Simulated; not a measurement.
Computed with DFT PBE, scalar-relativistic, plane waves, PAW. Settings: cutoff 420 eV, Γ-centred meshes spaced at most about 0.3 Å⁻¹, and about 0.25 Å⁻¹ or finer for metals (2π included), Gaussian smearing. No spin polarisation in the final relaxations.

Temperature and zero-point effects are left out.

Compare these two cells of Si3F, each relaxed at this level.

1.

```
Si F
1.0
     4.59844    0.00000    0.00000
     0.00000    4.59844    0.00000
     0.00000    0.00000    2.65770
Si F
3 1
Cartesian
  0.0000 2.2992 0.0000
  2.2992 0.0000 0.0000
  0.0000 0.0000 1.3288
  2.2992 2.2992 1.3288
```

2.

```
Si F
1.0
     0.00000    2.99333    2.99333
     2.99333    0.00000    2.99333
     2.99333    2.99333    0.00000
Si F
3 1
Cartesian
  4.4900 4.4900 4.4900
  1.4967 1.4967 1.4967
  0.0000 0.0000 0.0000
  2.9933 2.9933 2.9933
```

Question: Which is lower in energy, and by how much?

Answer: Cell 2 is lower, by 176 meV/atom. Cell 1 has space group P4/mmm (No. 123), 14.0 Å³/atom and no gap on its mesh; cell 2 has the BiF3 (D0_3) type, space group Fm-3m (No. 225), 13.4 Å³/atom and no gap. Counting Si atoms around F (those within 1.25 times the shortest such distance or 1.15 times the sum of covalent radii, 1.27 where that leaves under three; a plus sign parts nearer from farther groups; the shortest distance is added where it exceeds 1.18 times the sum of covalent radii), cell 1 has F 8+4 from 2.7 Å and cell 2 has F 8+6 from 2.6 Å. The denser one is the lower, and pressure would at first widen the difference. Both come from invented guesses.

In P4/mmm, Fm-3m an odd number of electrons in the primitive cell allows no gap without spin; a larger cell or a magnetic state could open one. Cells relaxed within their symmetry can be saddle points.

The preference for cell 2 probably owes much to how the fluorine atoms are arranged. In cell 1 they form straight chains along the short axis, with neighbours only 2.65770 Å apart, about as close as the nearest silicon. In cell 2 the two nearest shells around fluorine hold only silicon. As fluorine draws charge from silicon, this arrangement should lower the repulsion between like-charged atoms and strengthen the Si–F attraction, while also allowing closer packing.

Neither cell shows the bonding expected of these elements. Fluorine normally forms one short, strongly polar bond to silicon, and silicon favours four directed bonds. Here the Si–F contacts are far longer than such a bond, and fluorine sits at a centre of symmetry, so it cannot move towards a single partner. The energy difference therefore ranks two unfavourable packings and says little about the bonding silicon subfluorides would prefer. Whether either cell could survive against separation into elemental silicon and molecular silicon tetrafluoride, the natural competitor at this composition, remains untested.

Of two of the runs behind this (PBE cell relaxation; inputs of 4 atoms), the shorter took 18 s of wall time and the longer 31 s, on one thread of Arm Neoverse V1. Launch command: `dft run input.yaml --threads 1 --pin off --max-ram 2560MiB --backend cpu --events-out ev --progress --plain --runs-dir out`. The hosts were shared, so the times are rough. The program was a development build.
